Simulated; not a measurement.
**Formation energy of La2O3-type Ac2O3**

The computed numbers are results of PBE, scalar-relativistic (no spin polarisation) in a plane-wave PAW code at 600 eV, 6×6×4 k-mesh, Gaussian smearing of 0.05 eV. The datasets are the program's generated set soft_2.

The compound is reported in the structure type of the start.

It takes space group P-3m1 (No. 164, trigonal). Conventional cell: a = 4.100 Å, b = 4.100 Å, c = 6.382 Å, α = 90.00°, β = 90.00°, γ = 120.00°. Ac (site symmetry 3m) is surrounded by 4 O at 2.47 to 2.53 Å. O (site symmetry -3m) has 6 Ac at 2.84 Å as nearest neighbours. O (site symmetry 3m) is surrounded by 4 Ac at 2.47 to 2.53 Å. (Neighbours are counted to 15 % beyond the shortest distance.)

The elements were computed in their standard states (gases as isolated molecules) with the same datasets, cutoff and functional (metals past bismuth relaxed, though not below 94.5 % of their measured volumes, the rest of the way estimated from pressure and bulk modulus). Absolute energies hang on the potentials; compare differences alone.

Energy of the relaxed cell (5 atoms, smearing extrapolated to zero): -33780.575 eV. Elements, in eV/atom: Ac -16034.583, O -564.977.

Problem. What is the formation energy?

Solution. [-33780.575 − (2 × -16034.583 + 3 × -564.977)] / 5 = -3.30 eV/atom, or -318 kJ per mole of atoms.

The value is for 0 K, without zero-point energy and without any correction for the binding of gas molecules. Uncorrected semilocal values for oxides, chalcogenides and halides often miss by tenths of an eV an atom. A negative value shows stability against the elements alone, not against other compounds or structures.

Bader charges against formal ones: Ac +2.14 (+3), O −1.43 (−2). The cations give up 71 % of the formal charge; Bader charges stay under formal ones because the anions' density reaches into the cations' basins.

Formal charges Ac³⁺, O²⁻ balance and leave closed shells on every ion, so a band insulator is expected, and the gap is 3.50 eV.

Kohn–Sham gaps of semilocal functionals lie under measured ones, often by a third or more. No spin–orbit coupling, a notable omission for heavy elements.

Wall-clock times with 5 atoms in the input, where recorded: PBE fixed-volume relaxation (7 runs), 20 to 29 s each; PBE single point, 38 s. They ran on 4 threads of AMD EPYC 7R43 (Zen 3). Launch command: `dft run input.yaml --threads 4 --pin off --max-ram 8192MiB --backend cpu --events-out ev --progress --plain --runs-dir out`. This isn't a like-for-like benchmark. The hosts were shared with other jobs. The program was a development build.
